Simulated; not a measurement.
Method: DFT PBE, scalar-relativistic, plane waves, PAW. Settings: cutoff 420 eV, Γ-centred meshes spaced at most about 0.3 Å⁻¹, and about 0.25 Å⁻¹ or finer for metals (2π included), Gaussian smearing. No spin polarisation.

Temperature and zero-point effects are left out.

Two forms of Zn₃CdTe₄ were relaxed alike.

A.

```cif
data_structure
_symmetry_space_group_name_H-M 'Cmmm'
_symmetry_Int_Tables_number 65
_cell_length_a 8.3033
_cell_length_b 11.7400
_cell_length_c 4.1400
_cell_angle_alpha 90.000
_cell_angle_beta 90.000
_cell_angle_gamma 90.000
_cell_volume 403.57
loop_
_atom_site_label
_atom_site_type_symbol
_atom_site_symmetry_multiplicity
_atom_site_Wyckoff_symbol
_atom_site_fract_x
_atom_site_fract_y
_atom_site_fract_z
_atom_site_occupancy
Zn1 Zn 4 e 0.25000 0.25000 0.00000 1
Zn2 Zn 2 c 0.50000 0.00000 0.50000 1
Cd1 Cd 2 d 0.00000 0.00000 0.50000 1
Te1 Te 4 g 0.73863 0.00000 0.00000 1
Te2 Te 4 j 0.50000 0.75629 0.50000 1
```

B.

```cif
data_structure
_symmetry_space_group_name_H-M 'P-43m'
_symmetry_Int_Tables_number 215
_cell_length_a 6.2876
_cell_length_b 6.2876
_cell_length_c 6.2876
_cell_angle_alpha 90.000
_cell_angle_beta 90.000
_cell_angle_gamma 90.000
_cell_volume 248.57
loop_
_atom_site_label
_atom_site_type_symbol
_atom_site_symmetry_multiplicity
_atom_site_Wyckoff_symbol
_atom_site_fract_x
_atom_site_fract_y
_atom_site_fract_z
_atom_site_occupancy
Zn1 Zn 3 d 0.50000 0.00000 0.00000 1
Cd1 Cd 1 b 0.50000 0.50000 0.50000 1
Te1 Te 4 e 0.75934 0.24066 0.75934 1
```

Question: Which would you expect to be lower, and how large is the difference?

Answer: B is lower, by 270 meV/atom. A has Zn and Cd ordered on rock salt sites, space group Cmmm (No. 65), 25.2 Å³/atom and no gap on its mesh; B has Zn and Cd ordered on zinc blende sites, space group P-43m (No. 215), 31.1 Å³/atom and a gap of 0.89 eV. Counting Te atoms around Cd and Zn (those within 1.25 times the shortest such distance or 1.15 times the sum of covalent radii), A has Zn 6, Cd 6 and B has Zn 4, Cd 4. The lower one is the more open, so pressure narrows the difference. In A, Zn on a site of symmetry 2/m is surrounded by 6 Te at 2.93–2.94 Å; around Cd lie 6 Te at 3.00–3.01 Å; around Te on a site of symmetry 2mm lie 4 Zn at 2.87–2.94 Å and 2 Cd at 3.00 Å; 2 more sites not described. In B, around Zn lie 4 Te at 2.69 Å; Cd is surrounded by 4 Te at 2.82 Å; Te has 3 Zn at 2.69 Å and 1 Cd at 2.82 Å. Both come from invented guesses.

Spin–orbit coupling, which can matter for Te, is left out. Kohn–Sham gaps at this level usually fall short of measured ones. The missing spin–orbit coupling can work the other way here. Cells relaxed within their symmetry can be saddle points.
